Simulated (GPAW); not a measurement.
# GaF (P1) in GPAW: convergence with basis set

Aim: find how far basis set must go before the results for GaF settle, at LDA. This setting moves, with any that are tied to it; all else stays.

All numbers are computed with GPAW 26.7.0; they aren't measurements. Logs are shortened: lines on timing, memory, paths and dates and some standing lists are left out, and cuts for length are marked. The log counts tension as positive stress, the text compression.

## (1) The cell of the first run

The typed cell holds 2 atoms: a = 3.166 Å, b = 3.166 Å, c = 3.166 Å, α = 90.00°, β = 90.00°, γ = 90.00°.

The cell was built by a generator and needn't be a form met in nature.

The cell isn't the ideal one: atoms moved at random, drawn with an rms of 0.05 Å.

## (2) With basis set lcao:sz(dzp)

run.py

```python
from ase import Atoms
from ase.dft.bandgap import bandgap
from ase.io import write
from gpaw import GPAW

atoms = Atoms(['Ga', 'F'],
              cell=[[3.16592, 0.0, 0.0],
                    [0.0, 3.16592, 0.0],
                    [0.0, 0.0, 3.16592]],
              scaled_positions=[[-0.001268, 0.005753, 0.000772],
                                [0.482838, 0.486411, 0.494593]],
              pbc=True)

calc = GPAW(mode='lcao',
            h=0.16,
            basis='sz(dzp)',
            xc='LDA',
            kpts={'size': (5, 5, 5), 'gamma': True},
            occupations={'name': 'fermi-dirac', 'width': 0.05},
            convergence={'density': 1e-05, 'energy': 1e-05},
            maxiter=100,
            txt='gpaw.txt')
atoms.calc = calc
energy = atoms.get_potential_energy()
forces = atoms.get_forces()
calc.write('gs.gpw')
write('result.traj', atoms)
print(f'Energy: {energy:.6f} eV')
print('Forces (eV/A):')
print(forces.round(4))
print('Fermi level:', round(calc.get_fermi_level(), 4), 'eV')
print(f'Gap: {bandgap(calc)[0]:.4f} eV, direct: {bandgap(calc, direct=True)[0]:.4f} eV')
```

Potentials or basis: the program's PAW data sets (release 1.2.1) made for this functional, lcao:sz(dzp).

Run with:

```
$ OMP_NUM_THREADS=1 python run.py
```

Wall time 49 s (1 thread of Arm Neoverse V1, shared host); peak memory 0.16 GiB.

What came out:

| Quantity | Value |
| --- | --- |
| Free energy | -7.3180 eV |
| Largest force | 0.136 eV/Å |
| Band gap on the k mesh | 2.46 eV, indirect (least direct gap 2.51 eV) |

## (3) With basis set lcao:szp(dzp)

run.py, as its differences from that of step 2:

```diff
@@ -15,3 +15,3 @@
             h=0.16,
-            basis='sz(dzp)',
+            basis='szp(dzp)',
             xc='LDA',
```

Potentials or basis: the program's PAW data sets (release 1.2.1) made for this functional, lcao:szp(dzp).

Run with:

```
$ OMP_NUM_THREADS=1 python run.py
```

It took 3.2 min on 1 thread of Arm Neoverse V1, shared host; peak memory 0.18 GiB.

What came out:

```
Free energy            : -7.7936 eV
Largest force          : 0.105 eV/Å
Band gap on the k mesh : 2.67 eV, indirect (least direct gap 2.70 eV)
```

## (4) With basis set lcao:dz(dzp)

run.py, as its differences from that of step 3:

```diff
@@ -15,3 +15,3 @@
             h=0.16,
-            basis='szp(dzp)',
+            basis='dz(dzp)',
             xc='LDA',
```

Potentials or basis: the program's PAW data sets (release 1.2.1) made for this functional, lcao:dz(dzp).

Run with:

```
$ OMP_NUM_THREADS=1 python run.py
```

Run time: 66 s. Hardware: 1 thread of Arm Neoverse V1, shared host; peak memory 0.16 GiB.

What came out:

```
Free energy            : -8.2011 eV
Largest force          : 0.107 eV/Å
Band gap on the k mesh : 2.38 eV, indirect (least direct gap 2.71 eV)
```

## (5) With basis set lcao:dzp

run.py, as its differences from that of step 4:

```diff
@@ -15,3 +15,3 @@
             h=0.16,
-            basis='dz(dzp)',
+            basis='dzp',
             xc='LDA',
```

Potentials or basis: the program's PAW data sets (release 1.2.1) made for this functional, lcao:dzp.

Run with:

```
$ OMP_NUM_THREADS=1 python run.py
```

Run time: 3.9 min. Hardware: 1 thread of Arm Neoverse V1, shared host; peak memory 0.18 GiB.

The run converged. Its results:

```yaml
Free_energy: -8.2936 eV
Largest_force: 0.101 eV/Å
Band_gap_on_the_k_mesh: 2.36 eV, indirect (least direct gap 2.73 eV)
```

## (6) With basis set fd

run.py, as its differences from that of step 5:

```diff
@@ -13,5 +13,4 @@
 
-calc = GPAW(mode='lcao',
+calc = GPAW(mode='fd',
             h=0.16,
-            basis='dzp',
             xc='LDA',
@@ -19,2 +18,3 @@
             occupations={'name': 'fermi-dirac', 'width': 0.05},
+            nbands=13,
             convergence={'density': 1e-05, 'energy': 1e-05},
```

Potentials or basis: the program's PAW data sets (release 1.2.1) made for this functional, fd.

Run with:

```
$ OMP_NUM_THREADS=1 python run.py
```

Wall time 49 s (1 thread of Arm Neoverse V1, shared host); peak memory 0.31 GiB.

It converged, with:

```
Free energy            : -8.6391 eV
Largest force          : 0.112 eV/Å
Band gap on the k mesh : 2.35 eV, indirect (least direct gap 2.77 eV)
```

## (7) With basis set pw

run.py, as its differences from that of step 6:

```diff
@@ -3,3 +3,4 @@
 from ase.io import write
-from gpaw import GPAW
+from ase.units import GPa
+from gpaw import GPAW, PW
 
@@ -13,4 +14,3 @@
 
-calc = GPAW(mode='fd',
-            h=0.16,
+calc = GPAW(mode=PW(800),
             xc='LDA',
@@ -25,2 +25,3 @@
 forces = atoms.get_forces()
+stress = atoms.get_stress()
 calc.write('gs.gpw')
@@ -30,2 +31,3 @@
 print(forces.round(4))
+print('Stress (GPa):', (stress / GPa).round(3))
 print('Fermi level:', round(calc.get_fermi_level(), 4), 'eV')
```

Potentials or basis: the program's PAW data sets (release 1.2.1) made for this functional, pw.

Run with:

```
$ OMP_NUM_THREADS=1 python run.py
```

gpaw.txt:

```text
__  _  _
 | _ |_)|_||  |
 |__||  | ||/\| - 26.7.0

Input parameters:
  mode=PW(ecut=800.0),
  convergence={'density': 1e-05, 'energy': 1e-05},
  kpts=MonkhorstPack(size=(5, 5, 5), gamma=True),
  maxiter=100,
  nbands=13,
  occupations=Occupations(name='fermi-dirac', width=0.05),
  xc=XC(name='LDA')

Diagonalizing LCAO Hamiltonian
Converting LCAO to pw mode
   .-------.
  /|       |
 * |       |
 | |  F    |
 | .-------.
 |/       /
 *-------Ga

Atoms  # Å, Bohr magnetons
|   | symbol |         x |        y |        z |    initial magnetic moments |
|---|--------|-----------|----------|----------|-----------------------------|
| 0 |     Ga | -0.004014 | 0.018214 | 0.002444 | ( 0.0000,  0.0000,  0.0000) |
| 1 |      F |  1.528626 | 1.539938 | 1.565842 | ( 0.0000,  0.0000,  0.0000) |

Unit cell  # Å
| periodic |        x |        y |        z |  lengths |    angles |
|----------|----------|----------|----------|----------|-----------|
|      yes | 3.165920 | 0.000000 | 0.000000 | 3.165920 | 90.000000 |
|      yes | 0.000000 | 3.165920 | 0.000000 | 3.165920 | 90.000000 |
|      yes | 0.000000 | 0.000000 | 3.165920 | 3.165920 | 90.000000 |

Number of symmetries: 1
Symmetry operations  # r_c * U_cc + t_c -> r_c
|   | kind |            matrix            |
|---|------|------------------------------|
| 0 |  E   |  1, 0, 0,  0, 1, 0,  0, 0, 1 |

BZ-sampling:
  Number of BZ points: 125
  Number of IBZ points: 63

  Monkhorst-Pack size: [5, 5, 5]
  Monkhorst-Pack shift: [0, 0, 0]

K-points  # in reciprocal-cell coordinates
|     |                                coordinates |     weight |
|-----|--------------------------------------------|------------|
|   0 | (  0.00000000,   0.00000000,   0.00000000) | 0.00800000 |
|   1 | (  0.00000000,   0.00000000,   0.20000000) | 0.01600000 |
|   2 | (  0.00000000,   0.00000000,   0.40000000) | 0.01600000 |
|   3 | (  0.00000000,   0.20000000,  -0.40000000) | 0.01600000 |
|   4 | (  0.00000000,   0.20000000,  -0.20000000) | 0.01600000 |
|   5 | (  0.00000000,   0.20000000,   0.00000000) | 0.01600000 |
|   6 | (  0.00000000,   0.20000000,   0.20000000) | 0.01600000 |
|   7 | (  0.00000000,   0.20000000,   0.40000000) | 0.01600000 |
|   8 | (  0.00000000,   0.40000000,  -0.40000000) | 0.01600000 |
|   9 | (  0.00000000,   0.40000000,  -0.20000000) | 0.01600000 |
| ... |                                            |            |
|  62 | (  0.40000000,   0.40000000,   0.40000000) | 0.01600000 |

Plane wave coefficients: 1647
Cutoff: 800.0 eV

Spin-components: 1 (collinear spins)
Bands:           13
Projectors:      10
Spin-degeneracy: 2
Datatype:        complex128

Parallelization:
  kpt:    1
  domain: 1
  band:   1

Density:
  Valence electrons: 10.0
  Components: 1
  Grid points: [21 21 21]
  Charge: 0.0  # |e|

Potential:
  Grid points: [21 21 21]

species:
  Ga:
    name:    Gallium
    Z:       31.0
    valence: 3
    core:    28
    charge:  0.0  # [|e|]
    compensation charges:
      type: gauss
      rc: 0.37  # [Å]
      lmax: 2
    cutoffs:
      filter: 2.06  # [Å]
      core: 4.17  # [Å]
    projectors
    | kind |    occ | energy [eV] | rcut [Å] |
    |------|--------|-------------|----------|
    |   4s |  2.000 |      -9.167 |    1.164 |
    |   4p |  1.000 |      -2.734 |    1.164 |
    |    s |        |      18.045 |    1.164 |
    |    p |        |      24.478 |    1.164 |
    |    d |        |       0.000 |    1.164 |

    Using partial waves for Ga as LCAO basis

  F:
    name:    Fluorine
    Z:       9.0
    valence: 7
    core:    2
    charge:  0.0  # [|e|]
    compensation charges:
      type: gauss
      rc: 0.20  # [Å]
      lmax: 2
    cutoffs:
      filter: 1.14  # [Å]
      core: 0.74  # [Å]
    projectors
    | kind |    occ | energy [eV] | rcut [Å] |
    |------|--------|-------------|----------|
    |   2s |  2.000 |     -29.647 |    0.635 |
    |   2p |  5.000 |     -11.293 |    0.635 |
    |    s |        |      -2.435 |    0.635 |
    |    p |        |      15.918 |    0.635 |
    |    d |        |       0.000 |    0.635 |

    Using partial waves for F as LCAO basis

Reference energy: -55507.014895  # eV

eigensolver:
  PPCG
  Converge bands: occupied
  niter=2

density mixing:
  MSR1-Mixer
  Pratt-step length: 0.05
  Maximum mixing coefficient: 0.75
  Old densities: 10
  SVD Regularization: 0.005
  Good broyden scale: 1.0
  Trust region scale: 1.0
  Backstep threshold: 4.0
  History deletion threshold: 6.0
  Fourier metric: weight=20.0, sigma=0.015

occupation numbers:
  Fermi-Dirac:
    width: 0.0500  # eV

poisson solver:
  ecut: 6400.0  # eV

xc functional:
  name: None

convergence criteria:
- Maximum integral of absolute [dens]ity change: 1e-05 electrons / valence electron
- Maximum [total energy] change in last 3 cyles: 1e-05 eV / valence electron
- Maximum integral of absolute [eigenst]ate change: 4e-08 eV^2 / valence electron
maximum number of iterations: 100

SCF iterations
|iter     | |      energy | eigst |  dens |
|---------|-|-------------|-------|-------|
|iter:   1| |   -9.322556 | -0.50 |       |
|iter:   2| |   -9.095176 | -2.28 | -0.95 |
|iter:   3| |   -8.522535 | -0.80 | -1.00 |
|iter:   4| |   -8.500566 | -2.31 | -1.46 |
|iter:   5| |   -8.491706 | -3.02 | -1.71 |
|iter:   6| |   -8.491563 | -4.92 | -2.60 |
|iter:   7| |   -8.491559 | -5.25 | -2.93 |
|iter:   8| |   -8.491558c| -6.52 | -3.72 |
|iter:   9| |   -8.491558c| -7.60c| -4.72 |
|iter:  10| |   -8.491558c| -8.51c| -5.20c|

Converged in 10 steps
Energy contributions relative to reference atoms: (reference = -55507.014895)

Energy contributions:
  Kinetic:           4.955134
  Coulomb:          -5.722152
  Zero:              0.078939
  External:          0.000000
  Xc:               -7.803479
  Entropy:          -0.000000
  Spinorbit:         0.000000
  ----------------------------
  Free energy:      -8.491558
  Extrapolated:     -8.491558

dipole moment: (8.263404, -8.112953, -8.275610)  # |e|*Ang

Fermi level: 3.138
Eigenvalues  # (at kpt = [0.000, 0.000, 0.000])
| band index |      eig [eV] | occ [0-2] |
|------------|---------------|-----------|
|          0 |       -18.976 |     2.000 |
|          1 |        -3.227 |     2.000 |
|          2 |        -0.573 |     2.000 |
|          3 |        -0.569 |     2.000 |
|          4 |        -0.565 |     2.000 |
|          5 |        11.058 |     0.000 |
|          6 |        11.102 |     0.000 |
|          7 |        11.130 |     0.000 |
|          8 |        12.489 |     0.000 |
|          9 |        12.528 |     0.000 |
|         10 |        19.496 |     0.000 |
|         11 |        23.016 |     0.000 |
|         12 |        23.024 |     0.000 |

Gap: 2.350 eV
Transition (v -> c):
  (s=0, k=62, n=4, [0.40, 0.40, 0.40]) -> (s=0, k=10, n=5, [0.00, 0.40, 0.00])
Direct/indirect transitions are different
Direct gap: 2.765 eV
Transition at: (s=0, k=10, n=4, [0.00, 0.40, 0.00])

Forces  # eV/Ang
|        x |        y |        z |
|----------|----------|----------|
|  0.07012 |  0.08502 |  0.02743 |  # Ga   0
| -0.07029 | -0.08524 | -0.02758 |  # F    1

Stress tensor  # eV/Ang^3
|        x |        y |        z |
|----------|----------|----------|
| 0.051810 | 0.000288 | 0.000092 |
| 0.000288 | 0.051712 | 0.000112 |
| 0.000092 | 0.000112 | 0.051989 |

# Writing to gs.gpw (mode='')
```

Run time: 24 s. Hardware: 1 thread of Arm Neoverse V1, shared host; peak memory 0.17 GiB.

Results:

```yaml
Free_energy: -8.4916 eV
Pressure: -8.3 GPa
Largest_force: 0.114 eV/Å
Band_gap_on_the_k_mesh: 2.35 eV, indirect (least direct gap 2.76 eV)
```

## (8) Result

| basis set | energy less the tightest run, at zero smearing (meV/atom) | largest force (eV/Å) | gap on the mesh (eV) | SCF cycles | CPU time (s) | peak memory (GiB) |
| --- | --- | --- | --- | --- | --- | --- |
| lcao:sz(dzp) | 586.76 | 0.136 | 2.461 | 10 | 49 | 0.16 |
| lcao:szp(dzp) | 348.99 | 0.105 | 2.670 | 9 | 190 | 0.18 |
| lcao:dz(dzp) | 145.21 | 0.107 | 2.382 | 9 | 66 | 0.16 |
| lcao:dzp | 98.96 | 0.101 | 2.363 | 9 | 230 | 0.18 |
| fd | -73.77 | 0.112 | 2.351 | 11 | 49 | 0.31 |
| pw | 0.00 | 0.114 | 2.350 | 10 | 24 | 0.17 |

Against the tightest run, the largest force stays within 0.005 eV/Å from fd on; the gap on the mesh stays within 0.01 eV from fd on. Not settled before the last step: the energy (to 1 meV/atom). The tightest run that finished is the yardstick and may itself not be fully converged.

Caveats: an odd mesh through Γ misses points on the zone boundary, where band edges often lie.
